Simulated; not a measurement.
## MnSe, one cell by several methods

```
Mn Se
1.0
     0.00000    2.68966    2.68966
     2.68966    0.00000    2.68966
     2.68966    2.68966    0.00000
Mn Se
1 1
Direct
  0.00000 0.00000 0.00000
  0.50000 0.50000 0.50000
```

Atom numbers follow the list: Mn1, Se2.

The cell was built from the rocksalt type and relaxed in the same program, and has space group Fm-3m; it needn't be a known or the stable phase.

The magnetic state is the one reached from the start moments; no search over orders was made, so it needn't be the ground state.

Levels of theory: DFT, LDA, PAW with the program's default frozen-core files, scalar-relativistic; DFT, LDA, all-electron LAPW, scalar-relativistic.

For PAW: a Γ-centred 15×15×15 k mesh, Fermi–Dirac smearing of 0.05 eV, cutoff 420 eV, spin-polarised from start moments Mn1 4 μB; the PAW files were made with PBE, and the program remakes their frozen cores for this functional. LAPW targets a basis error of 0.25 meV/atom. The runs share mesh, smearing and spin set-up. Plane-wave (PAW) pressures include the program's estimate of the Pulay term.

Stress and pressure are positive in compression.

Levels count from the Fermi level.

| quantity | PAW | LAPW |
| --- | --- | --- |
| pressure (GPa) | -7.93 | -7.94 |
| moment of the cell (μB) | 4.477 | 4.475 |
| highest filled spin-up level at K (eV) | -1.290 | -1.288 |
| lowest empty spin-up level at K (eV) | 2.119 | 2.123 |
| highest filled spin-up level at W (eV) | -2.075 | -2.074 |
| lowest empty spin-up level at W (eV) | 4.051 | 4.055 |
| highest filled spin-up level at L (eV) | -2.406 | -2.404 |
| lowest empty spin-up level at L (eV) | 0.634 | 0.637 |

PAW's pressure differs from the LAPW value by about 0.01 GPa or less.

Cost: of two timed runs behind this (inputs of 2 atoms), the shorter took 16 s of wall time and the longer 75 s, on one thread (processor not recorded). The program was a development build.
